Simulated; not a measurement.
Relaxed sheet of YbF2:

```
CELL_PARAMETERS angstrom
3.45780 0.00000 0.00000
-1.72890 2.99454 0.00000
0.00000 0.00000 32.00000
ATOMIC_POSITIONS crystal
Yb 0.00000 0.00000 0.50000
F 0.33333 0.66667 0.53834
F 0.33333 0.66667 0.46166
```

Computed with DFT PBE+D3(BJ), scalar-relativistic, plane waves, PAW. Settings: cutoff 420 eV, Γ-centred mesh 12×12×1 on the computed 3-atom cell, Gaussian smearing of 0.02 eV; no spin polarisation. The sheet is isolated along c (Coulomb cut-off).

Atoms relax at each strain; gaps are the least on the k mesh and, where one was run, the band path; stress is positive in compression. Unstrained, the thickness is 2.454 Å; its gap was read on the k mesh alone and doesn't compare with the rows, so it is left out.

Q: How does it respond to biaxial strain?

A: 
```
strain (%)  ΔE (meV/cell)  σxx (N/m)  σyy (N/m)      gap  thickness (Å)
        -4           87.0       3.60       3.60  0.70 eV          2.522
        -2           21.2       1.69       1.69  0.63 eV          2.485
        +2           19.5      -1.46      -1.46  0.48 eV          2.428
        +4           75.8      -2.73      -2.73  0.42 eV          2.410
        +7          220.0      -4.25      -4.25  0.34 eV          2.387
```

Spin-orbit coupling is left out, which matters for the bands of heavy elements. Without a Hubbard U the f levels lie too near the Fermi level, so gaps, band edges and the localisation of f electrons are unreliable. The sheet is a generated trial structure of the 1H type, which may not exist. Gaps are read on the k points sampled, so a band crossing between them can be missed.

The stresses at ±2 % give slopes of 79 (xx) and 79 N/m (yy), which are C11 + C12 and C22 + C12 of the sheet. The energy agrees: (ΔE₊ + ΔE₋)/(ε²·A) with A = 10.35 Å² is 157 N/m, against their sum of 158 N/m.

Wall times with 3 atoms in the input, where recorded: PBE+D3(BJ) cell relaxation, 17 s; PBE+D3(BJ) relaxation (5 runs), 26 to 39 s each. They ran on 2 threads of Arm Neoverse V2. Launch command: `dft run input.yaml --threads 2 --pin off --max-ram 4096MiB --backend cpu --events-out ev --progress --plain --runs-dir out`. The times give a sense of scale, and aren't a controlled comparison. The hosts were shared, so the times are rough. The program was a development build.
